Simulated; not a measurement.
NiF₂ (CdI2-type structure)

Computed with an electronic-structure code (plane waves, PAW, 420 eV cutoff): PBE+U (U_eff = 6.2 eV on Ni 3d), scalar-relativistic, collinear spin, Γ-centred 10×10×6 mesh, 0.05 eV Gaussian smearing. The datasets are the program's generated set soft_2.

```
Ni F
1.0
     3.12729    0.00000    0.00000
    -1.56364    2.70831    0.00000
     0.00000    0.00000    5.11952
Ni F
1 2
Direct
  0.00000 0.00000 0.00000
  0.33333 0.66667 0.19221
  0.66667 0.33333 0.80779
```

This is a trial structure; measured cells of the compound in the Crystallography Open Database are in space group P42/mnm.

Magnetic state: ferromagnetic, site spin moments Ni 1.76; F 0.08 μB.

At this volume the pressure is -0.05 GPa.

The cell has space group P-3m1 (read at 0.01 Å). In it the stress is -0.08, -0.08, 0.01, 0.00, 0.00, 0.00 GPa, so the shape isn't fully relaxed, and the largest force component 0.005 eV/Å. Each change below starts from this cell, without further relaxation. Stress is in GPa, positive in compression, in the order xx, yy, zz, yz, xz, xy; energies are counted from the cell above.

**Question.** What happens when atom 3 (F) is moved by 0.12 Å along z?

**Answer.** The energy changes by 57.4 meV per cell, and the force on it along the shift is -0.972 eV/Å (−F/u = 8.10 eV/Å²). Stress: 3.72, 3.72, 3.80, 0.00, 0.00, 0.00. The gap on the mesh goes from 5.23 eV to 5.25 eV.
| atom | Fx (eV/Å) | Fy | Fz |
| --- | --- | --- | --- |
| Ni1 | 0.000 | 0.000 | 0.768 |
| F2 | 0.000 | 0.000 | 0.204 |
| F3 | 0.000 | 0.000 | -0.972 |
In a harmonic crystal the energy would rise by −½F·u = ½ × 8.10 × 0.12² eV = 58.3 meV, which matches.

**Question.** What stress follows from an engineering strain of -1 % in yy, atoms carried along?

**Answer.** 0.68, 1.65, 0.57, 0.13, 0.00, 0.00 GPa; the energy changes by 2.2 meV per cell.
| atom | Fx (eV/Å) | Fy | Fz |
| --- | --- | --- | --- |
| Ni1 | 0.000 | 0.000 | 0.000 |
| F2 | 0.000 | 0.017 | 0.071 |
| F3 | 0.000 | -0.017 | -0.071 |
The change of the stress over the strain gives a clamped-atom stiffness of about 173 GPa for this component, a secant value that lies under the elastic constant in tension and over it in compression, by several per cent for each per cent of strain.
In a harmonic crystal the energy would rise by V(½Cε² − σ₀ε), with σ₀ the stress of the unstrained cell, = 2.1 meV, which matches.

**Question.** All atoms and the cell are disturbed at random:
```xyz
3
Lattice="3.0983 0.0173 0.0107 -1.5342 2.7145 0.0145 0.0175 0.0375 5.1210" Properties=species:S:1:pos:R:3 pbc="T T T"
Ni   -0.0923   -0.0137   -0.0692
F     0.0128    1.7679    1.1816
F     1.6612    1.0150    4.0338
```
Give the energy change, the stress and the forces.

**Answer.** 323.6 meV per cell; stress -3.50, -4.90, -9.40, 0.46, 1.82, -1.58 GPa. The gap on the mesh goes from 5.23 eV to 4.60 eV. Spin moments: Ni 1.74; F 0.08, 0.07 μB.
```tsv
atom	Fx (eV/Å)	Fy	Fz
Ni1	0.745	-0.010	1.300
F2	-0.115	0.070	-1.733
F3	-0.630	-0.060	0.433
```

With a Hubbard U or exact exchange the result depends on the state in which the open shell ends, and a lower one can't be excluded. Site moments are of spin, integrated over atomic spheres. The moments were started parallel, and the real magnetic order may be another.

Cost: 4 timed runs behind this (inputs of 3 atoms) took 10 to 64 s of wall time each, on 2 threads of Arm Neoverse V2. Launch command: `dft run input.yaml --threads 2 --pin off --max-ram 2662MiB --backend cpu --events-out ev --progress --plain --runs-dir out`. The hosts were shared, and the program was a development build.
